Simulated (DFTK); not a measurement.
Here is a DFTK 0.8.2 calculation.

The input run.jl:

```julia
using DFTK
using PseudoPotentialData
using Unitful, UnitfulAtomic
using LinearAlgebra, Printf
include("save.jl")
disable_threading()

# lattice vectors are the columns
lattice = austrip(1u"Å") * [       3.42009            0.0            0.0;
                      0.0        3.42009            0.0;
                      0.0            0.0        3.42009]
symbols   = [:Ta, :Te]
positions = [[0.499037, 0.502121, 0.507204],
             [0.017547, -0.00167, -0.0019]]
pseudopotentials = PseudoFamily("dojo.nc.sr.pbe.v0_4_1.standard.upf")
elements = Dict(s => ElementPsp(s, pseudopotentials) for s in unique(symbols))
atoms    = [elements[s] for s in symbols]

build_model(lattice, positions; symmetries=true) =
    model_DFT(lattice, atoms, positions;
              functionals=PBE(),
              temperature=austrip(0.05u"eV"),
              smearing=Smearing.FermiDirac(),
              symmetries)
Ecut  = 40.0  # hartree
kgrid = [8, 8, 8]
tol   = 1e-6
to_GPa = ustrip(uconvert(u"GPa", 1u"hartree/bohr^3"))

model = build_model(lattice, positions)
basis = PlaneWaveBasis(model; Ecut, kgrid)
display(basis)
scfres = self_consistent_field(basis;
                               tol,
                               nbandsalg=AdaptiveBands(model; n_bands_converge=19))
display(scfres.energies)
@printf "Fermi level: %.6f eV\n" ustrip(auconvert(u"eV", something(scfres.εF, NaN)))
forces = compute_forces_cart(scfres)
println("Forces (eV/Å)")
for (s, f) in zip(symbols, forces)
    @printf "%-3s %12.6f %12.6f %12.6f\n" s ustrip.(auconvert.(u"eV/Å", f))...
end
stress = compute_stresses_cart(scfres)
println("Stress (GPa)")
display(round.(stress * to_GPa; digits=4))
println("Levels at the first k-point (eV): ", round.(ustrip.(auconvert.(u"eV", scfres.eigenvalues[1][1:scfres.n_bands_converge])); digits=4))
save_scf!(scfres; forces, stress)
```

Potentials or basis: dojo.nc.sr.pbe.v0_4_1.standard.upf (PBE).

The run is started by

```console
$ julia --threads=1 run.jl  # save.jl only writes the numbers to a file and isn't shown; printed stress counts tension as positive; times include loading and compiling
```

(1) Predict the band gap on the k mesh.

(2) What does it give for the largest force?

(3) Predict the pressure.

Answers

(1) none (metal or under the smearing width).

(2) 0.304 eV/Å.

(3) 0.9 GPa.

Cost: the PBE single point behind this (2 atoms in its input) needed 35 min of wall time on one thread of Intel Xeon Platinum 8259CL (Skylake/Cascade Lake). The host was shared, so the time is rough.
